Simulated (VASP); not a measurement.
# S (Fm-3m) in VASP: further runs, part 2 of 2

VASP 6.6.1. The steps go on from the part before.

### 4 Electric field gradients, r2SCAN (functional r2scan, volume scaled by 1.04, PAW files)

Input file POSCAR:

```
S
1.0
    0.0000000000      2.0201978120      2.0201978120
    2.0201978120      0.0000000000      2.0201978120
    2.0201978120      2.0201978120      0.0000000000
S
1
Direct
    0.0000000000      0.0000000000      0.0000000000
```

Input file INCAR.step1:

```
ALGO = Normal
EDIFF = 1E-4
ENCUT = 520
GGA = PE
ISMEAR = -1
LASPH = T
LCHARG = F
LREAL = F
LWAVE = T
NBANDS = 9
NELM = 60
PREC = Accurate
SIGMA = 0.03
```

Input file INCAR.step2:

```
ALGO = Normal
EDIFF = 1E-8
ENCUT = 520
ISIF = 2
ISMEAR = -1
ISTART = 1
LASPH = T
LCHARG = F
LEFG = T
LMIXTAU = T
LREAL = F
LWAVE = F
METAGGA = R2SCAN
NBANDS = 9
NELM = 60
PREC = Accurate
SIGMA = 0.03
```

Input file KPOINTS:

```
k-points
0
Gamma
  16 16 16
```

Potentials or basis: VASP PAW PBE potentials, release 64 (S).

The run is started by

```bash
$ cat potpaw_PBE.64/S/POTCAR > POTCAR
$ cp INCAR.step1 INCAR
$ mpirun -np 1 vasp_std > vasp.out
$ cp INCAR.step2 INCAR
$ mpirun -np 1 vasp_std > vasp.out
```

OUTCAR:

```text
EDIFF = 1E-8
   ENCUT = 520
   ISIF = 2
   ISMEAR = -1
   ISTART = 1
   LASPH = T
   LREAL = F
   METAGGA = R2SCAN
   NELM = 60
   PREC = Accurate

 ion  position               nearest neighbor table
   1  0.000  0.000  0.000-

  LATTYP: Found a face centered cubic cell.
 ALAT       =     4.0403956240

  Lattice vectors:

 A1 = (   0.0000000000,   2.0201978120,   2.0201978120)
 A2 = (   2.0201978120,   0.0000000000,   2.0201978120)
 A3 = (   2.0201978120,   2.0201978120,   0.0000000000)

Analysis of symmetry for initial positions (statically):
=====================================================================
 Subroutine PRICEL returns:
 Original cell was already a primitive cell.

 Routine SETGRP: Setting up the symmetry group for a
 face centered cubic supercell.

 Subroutine GETGRP returns: Found 48 space group operations
 (whereof 48 operations were pure point group operations)
 out of a pool of 48 trial point group operations.

The static configuration has the point symmetry O_h .

Analysis of symmetry for dynamics (positions and initial velocities):
=====================================================================
 Subroutine PRICEL returns:
 Original cell was already a primitive cell.

 Routine SETGRP: Setting up the symmetry group for a
 face centered cubic supercell.

 Subroutine GETGRP returns: Found 48 space group operations
 (whereof 48 operations were pure point group operations)
 out of a pool of 48 trial point group operations.

The dynamic configuration has the point symmetry O_h .

 Subroutine INISYM returns: Found 48 space group operations
 (whereof 48 operations are pure point group operations),
 and found     1 'primitive' translations

----------------------------------------------------------------------------------------

                                     Primitive cell

  volume of cell :      16.4897

  direct lattice vectors                    reciprocal lattice vectors
     0.000000000  2.020197812  2.020197812    -0.247500516  0.247500516  0.247500516
     2.020197812  0.000000000  2.020197812     0.247500516 -0.247500516  0.247500516
     2.020197812  2.020197812  0.000000000     0.247500516  0.247500516 -0.247500516

  length of vectors
     2.856991144  2.856991144  2.856991144     0.428683468  0.428683468  0.428683468

  position of ions in fractional coordinates (direct lattice)
     0.000000000  0.000000000  0.000000000

  ion indices of the primitive-cell ions
   primitive index   ion index
                 1           1

----------------------------------------------------------------------------------------

 KPOINTS: k-points

Automatic generation of k-mesh.
 Grid dimensions read from file:
 generate k-points for:   16   16   16

 Generating k-lattice:
[... 62 lines left out ...]
   EDIFF  = 0.1E-07   stopping-criterion for ELM
   LREAL  =      F    real-space projection
   EDIFFG = 0.1E-06   stopping-criterion for IOM
   NSW    =      0    number of steps for IOM
   IBRION =     -1    ionic relax: 0-MD 1-quasi-New 2-CG
   NFREE  =      0    steps in history (QN), initial steepest desc. (CG)
   ISIF   =      2    stress and relaxation
   ISYM   =      2    0-nonsym 1-usesym 2-fastsym
   POTIM  = 0.5000    time-step for ionic-motion
   TEBEG  =    0.0;   TEEND  =   0.0 temperature during run
   PSTRESS=    0.0 pullay stress
   NELECT =       6.0000    total number of electrons
   NUPDOWN=      -1.0000    fix difference up-down
   EMIN   =  10.00;   EMAX   =-10.00  energy-range for DOS
   EFERMI =   0.00;   METHOD = LEGACY
   ISMEAR =    -1;   SIGMA  =   0.03  broadening in eV -4-tet -1-fermi 0-gaus
   EFERMI_NEDOS =   21; number of points for ismear=-14 and -15
   IALGO  =     38    algorithm
   IMIX   =      4    mixing-type and parameters
     AMIX     =   0.40;   BMIX     =  1.00
     AMIX_MAG =   1.60;   BMIX_MAG =  1.00
  volume/ion in A,a.u.               =      16.49       111.28
  Fermi-wavevector in a.u.,A,eV,Ry     =   1.168749  2.208616 18.585216  1.365975
  Thomas-Fermi vector in A             =   2.305232
   LORBIT       =      0    0 simple, 1 ext, 2 COOP (PROOUT), +10 PAW based schemes
   METAGGA = R2SCAN    functional components
   LHFCALC =     F    Hartree Fock is set to
   AEXX    =    0.0000 exact exchange contribution
   IVDW    =     0    specifies the selected vdW correction
   LEPSILON=     F    determine dielectric tensor
   LRPA    =     F    only Hartree local field effects (RPA)
 non-spin polarized calculation
  energy-cutoff  :      520.00
  volume of cell :       16.49
 maximum number of plane-waves:       459
 NGX is ok and might be reduce to    24
   NGX = 11   NGY = 11   NGZ = 11

 number of electron       6.0000000 magnetization

 Free energy of the ion-electron system (eV)
  ---------------------------------------------------
  ext. energy  EPLUGINS =         0.00000000
  ---------------------------------------------------
  free energy    TOTEN  =        -6.56239114 eV

  energy without entropy =       -6.56080305  energy(sigma->0) =       -6.56159710

 E-fermi :   6.7439     XC(G=0): -11.5887

 val. band max:        6.7071451843   @ k =  -0.4375   0.3125   0.0000
 cond. band min:       6.7551967807   @ k =  -0.3750   0.3125   0.0625
 fundamental gap:      0.0480515964
 Fermi energy:         6.7438819848

 k-point     1 :       0.0000    0.0000    0.0000
  band No.  band energies     occupation
      1     -10.3518      2.00000
      2       9.8801      0.00000
      3       9.8801      0.00000
      4       9.8801      0.00000
      5      19.4126      0.00000
      6      19.4126      0.00000
      7      19.4126      0.00000
      8      21.8132      0.00000
      9      24.7594      0.00000
[... 265 lines left out ...]
 k-point    24 :      -0.0625    0.0625    0.0000
  band No.  band energies     occupation
      1     -10.1052      2.00000
      2       8.7809      0.00000
      3       9.3602      0.00000
      4       9.8516      0.00000
      5      19.0120      0.00000
      6      19.6771      0.00000
      7      19.9730      0.00000
      8      22.5507      0.00000
      9      23.6946      0.00000

 [... further k-points ...]
[... 5 lines left out ...]
  --------------------------------------------------------------------------------------
  -------------------------------------------------------------------------------------
  Total       -0.2532610     -0.2532610     -0.2532610     -0.0000000     -0.0000000      0.0000000
  in kB      -24.6074801    -24.6074801    -24.6074801     -0.0000000     -0.0000000      0.0000000
  external PRESSURE =     -24.6074801 kB  Pullay stress =       0.0000000 kB

 VOLUME and BASIS-vectors are now :
 -----------------------------------------------------------------------------
  energy-cutoff  :      520.00
  volume of cell :       16.49
      direct lattice vectors                 reciprocal lattice vectors
     0.000000000  2.020197812  2.020197812    -0.247500516  0.247500516  0.247500516
     2.020197812  0.000000000  2.020197812     0.247500516 -0.247500516  0.247500516
     2.020197812  2.020197812  0.000000000     0.247500516  0.247500516 -0.247500516

 POSITION                                       TOTAL-FORCE (eV/Angst)
 -----------------------------------------------------------------------------------
      0.00000      0.00000      0.00000         0.000000      0.000000      0.000000
 -----------------------------------------------------------------------------------
    total drift:                               -0.000000     -0.000000     -0.000000

  FREE ENERGIE OF THE ION-ELECTRON SYSTEM (eV)
  ---------------------------------------------------
  free  energy   TOTEN  =        -6.5623911412 eV

  energy  without entropy=       -6.5608030549  energy(sigma->0) =       -6.56159710

 Electric field gradients (V/A^2)
---------------------------------------------------------------------
 ion       V_xx      V_yy      V_zz      V_xy      V_xz      V_yz
---------------------------------------------------------------------
   1      -0.000     0.000    -0.000    -0.000    -0.000    -0.000
---------------------------------------------------------------------

 Electric field gradients after diagonalization (V/A^2)
 (convention: |V_zz| > |V_xx| > |V_yy|)
----------------------------------------------------------------------
 ion       V_xx      V_yy      V_zz     asymmetry (V_yy - V_xx)/ V_zz
----------------------------------------------------------------------
   1       0.000     0.000    -0.000       0.000
----------------------------------------------------------------------

           NMR quadrupolar parameters

 Cq : quadrupolar parameter    Cq=e*Q*V_zz/h
 eta: asymmetry parameters     (V_yy - V_xx)/ V_zz
 Q  : nuclear electric quadrupole moment in mb (millibarn)
----------------------------------------------------------------------
 ion       Cq(MHz)       eta       Q (mb)
----------------------------------------------------------------------
   1      -0.000       0.000       1.000
----------------------------------------------------------------------
```

OSZICAR.step1:

```text
N       E                     dE             d eps       ncg     rms          rms(c)
DAV:   1     0.839212037354E+01    0.83921E+01   -0.28447E+03  2659   0.551E+02
DAV:   2    -0.257869103623E+01   -0.10971E+02   -0.10508E+02  3780   0.773E+01
DAV:   3    -0.283283646499E+01   -0.25415E+00   -0.25210E+00  3021   0.102E+01
DAV:   4    -0.283353404167E+01   -0.69758E-03   -0.69748E-03  3653   0.639E-01
DAV:   5    -0.283353506304E+01   -0.10214E-05   -0.10210E-05  3082   0.206E-02    0.701E+00
DAV:   6    -0.283028524836E+01    0.32498E-02   -0.46720E-03  2872   0.371E-01    0.417E+00
DAV:   7    -0.282986849533E+01    0.41675E-03   -0.69818E-03  2805   0.474E-01    0.149E-01
DAV:   8    -0.282980561130E+01    0.62884E-04   -0.35114E-04  2812   0.101E-01
   1 F= -.28298056E+01 E0= -.28289283E+01  d E =-.175465E-02
```

It took 88 s on 1 thread of AMD EPYC 9R45 (Zen 5), shared host; peak memory 0.12 GiB.

What came out:

| Quantity | Value |
| --- | --- |
| Free energy | -6.5624 eV |
| Pressure | -2.5 GPa |
| Band gap on the k mesh | none (metal or under the smearing width) |

Electric field gradients, principal values (V/Å²):
| atom | Vxx | Vyy | Vzz |
| --- | --- | --- | --- |
| 1 S | 0.000 | 0.000 | 0.000 |

Caveat: the PAW data sets were made with another functional, which shifts forces and pressure a little.

### 5 Summary

```tsv
task	level	cell	k mesh for the DOS	occupations for the DOS	gap on the mesh (eV)	pressure (GPa)
density of states	PBE	as given	24 × 24 × 24	tetrahedron	-	-
electric field gradients	PBE	volume scaled by 1.05, PAW files	-	-	none	-3.7
electric field gradients	r2SCAN	functional r2scan, volume scaled by 1.04, PAW files	-	-	none	-2.5
```

Alike in all rows: potentials or basis VASP PAW PBE potentials, release 64 (S); no spin polarisation; k mesh 16 × 16 × 16; cutoff (eV) 520; smearing fermi-dirac 0.03 eV.

Caveats: tetrahedron occupations give inexact forces and stress in metals (some runs); the PAW data sets were made with another functional, which shifts forces and pressure a little (some runs).

Absolute energies hang on the potentials; compare differences alone.
